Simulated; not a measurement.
# Mn: forces and stress of a distorted cell

This is elemental Mn built from stacked honeycomb layers (h-BN type, AA) and then distorted, one atom being moved towards a neighbour.

Level of theory: DFT, PBE, all-electron full-potential LAPW, scalar-relativistic, point nucleus (development build). Sampling: 3×3×2 (shift 0.0, 0.0, 0.5 mesh steps) mesh with 0.15 eV Fermi–Dirac smearing (a coarse mesh, not converged over the zone). In metals such a mesh can move stress, forces and moments by their own size. Spin-restricted. So it leaves out the moments that atoms of Mn often carry.

Lattice vectors (Å):
```
 3.5081 -0.0798  0.0093
-1.8232  2.9632 -0.1578
 0.0127 -0.2407  4.8095
```

```
atom       x       y  z (fractional)
 Mn1  0.6236  0.2519          0.5902
 Mn2  0.9291  0.9326          0.5907
```

Problem. Predict the output of the run.

Solution. 
```
atom  Fx (eV/Å)  Fy (eV/Å)  Fz (eV/Å)
 Mn1     -0.890      0.001     -0.096
 Mn2      0.890     -0.001      0.096
```

Stress (GPa; xx, yy, zz, yz, xz, xy; compression positive): 5.18, 6.39, -2.37, -0.40, 0.05, -0.10.

```json
{"All-electron E − TS, for this scheme": "-63051.511 eV", "Pressure": "3.06 GPa", "Largest force": "0.895 eV/Å"}
```

Problem. What does PBE (spin-polarised) give for this geometry? Spin-polarised from the start moments 5, -5 μB (atoms as listed), with no search for lower states.

Solution. Against PBE without spin, the pressure goes up by 3.78 GPa to 6.84 GPa, and the forces move by 0.041 eV/Å (r.m.s. over the atoms). The free energy goes down by 48.8 meV an atom. The total moment is 0.00 μB and the absolute moment is 2.70 μB.

Forces (eV/Å): Mn1 (-0.866, 0.020, -0.068); Mn2 (0.866, -0.020, 0.068).
